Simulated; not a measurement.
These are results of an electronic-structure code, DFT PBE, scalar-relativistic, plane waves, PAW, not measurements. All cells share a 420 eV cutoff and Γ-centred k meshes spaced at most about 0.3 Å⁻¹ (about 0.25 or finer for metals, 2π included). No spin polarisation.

These are static total energies at zero pressure.

Two relaxed structures of BeAs:

A. Space group P4/nmm (No. 129), tetragonal, a = 3.228 Å, c = 7.575 Å. Around Be lie 4 Be at 2.28 Å and 4 As at 2.32 Å; As is surrounded by 4 Be at 2.32 Å.

B. Space group Pmmn (No. 59), orthorhombic, a = 2.852 Å, b = 3.610 Å, c = 7.557 Å. Be is surrounded by 4 As at 2.32–2.38 Å, 4 Be at 2.34 Å and 2 Be at 2.85 Å; As is surrounded by 4 Be at 2.32–2.38 Å and 2 As at 2.85 Å.

**Question.** Which would you expect to be lower, and how large is the difference?

**Answer.** B is lower, by 36 meV/atom. A has space group P4/nmm (No. 129), 19.7 Å³/atom and no gap on its mesh; B has space group Pmmn (No. 59), 19.4 Å³/atom and no gap. Origin: A, invented; B, invented, then shaken at random and relaxed again. Shaken at random and relaxed again, A falls into B, 36 meV/atom lower, so it is a saddle point or a shallow minimum. Checks on B: no imaginary mode at Γ (other wave vectors untested).

Weakly bound directions are ill-defined at this level, which has no dispersion term (P4/nmm, Pmmn), and this can change margins and order among such cells. Cells without such a test can be saddle points.
